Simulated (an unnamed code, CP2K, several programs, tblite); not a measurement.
Energy against volume for BiB2Sb as one 4-atom ordering (P-4m2) on the zincblende lattice, at fixed shape and fractional coordinates, computed by several methods (PBE and r2SCAN, where shown, with plane waves in the unnamed code); the cell shown is that of r2SCAN. With free coordinates or axes held, a curve is too stiff, and on another method's shape its minimum isn't the method's own volume. It is tetragonal, P-4m2 (No. 115); conventional cell a = 3.793 Å, c = 5.365 Å, 19.30 Å³ an atom. Sb has 4 B at 2.29 Å; B has 2 Sb at 2.29 Å and 2 Bi at 2.36 Å; Bi has 4 B at 2.36 Å. The calculation is spin-unpolarised, and the structure need not be a phase that has been made. Energies count from each curve's lowest point; fits are third-order Birch-Murnaghan.

```yaml
crystal:
  lattice:
    - [3.79320, 0.00000, 0.00000]
    - [0.00000, 3.79320, 0.00000]
    - [0.00000, 0.00000, 5.36456]
  atoms:
    - { symbol: Sb, position: [0.00000, 0.00000, 0.00000] }
    - { symbol: B, position: [0.00000, 0.50000, 0.76182] }
    - { symbol: Bi, position: [0.50000, 0.50000, 0.50000] }
    - { symbol: B, position: [0.50000, 0.00000, 0.23818] }
```

PBE/SZV (CP2K), on the shape of the cell shown:
```
V (Å³/atom)  E (meV/atom)
     16.981        171.79
     18.139         58.29
     19.297          6.46
     20.455          0.00
     21.612         26.94
```
V₀ = 20.06 Å³ an atom and B₀ = 88 GPa.

Task: PBE, on the shape of its own relaxed cell, gives
```
V (Å³/atom)  E (meV/atom)
     18.416         21.13
     19.004          4.99
     19.592          0.00
     20.179          4.47
     20.767         16.94
```
What equilibrium volume and bulk modulus follow?

Result: V₀ = 19.59 Å³ an atom and B₀ = 86 GPa.

Task: GFN2-xTB (tblite), on the shape of the cell shown, as a cluster of 72 atoms at the zone centre, gives
```
V (Å³/atom)  E (meV/atom)
     16.981         48.28
     18.139          0.00
     19.297          3.58
     20.455         42.83
     21.612        107.50
```
What equilibrium volume and bulk modulus follow?

Result: V₀ = 18.61 Å³ an atom and B₀ = 98 GPa.

light PBE (260 eV and a coarse mesh), on the shape of the cell shown:
```csv
V (Å³/atom),E (meV/atom)
17.753,63.83
18.525,37.85
19.297,0.00
20.069,12.19
20.841,20.61
21.612,29.10
```
The points scatter about the fit by more than 0.3 meV an atom, since at so low a cutoff the number of plane waves jumps with the volume, so no fit is quoted.

GFN1-xTB (tblite), on the shape of the cell shown, as a cluster of 72 atoms at the zone centre:
```tsv
V (Å³/atom)	E (meV/atom)
16.981	11.52
18.139	0.00
19.297	27.19
20.455	87.68
21.612	171.20
```
This method gives a far smaller gap than DFT in a full basis, or none.
The points scatter about the fit by more than 0.3 meV an atom, so no fit is quoted.

Spin-orbit coupling is left out; in compounds of Pb, Bi, Tl or Hg it can lower a gap by up to about 1 eV, split its edges or invert the bands.

Wall-clock times, where recorded: PBE single point in the unnamed code (11 runs, 4 atoms), 0.72 to 2.9 s each on 2 threads. They ran on Arm Neoverse V1. Each time covers all that its run computed. The hosts were shared, so the times are rough. The unnamed code was a development build.
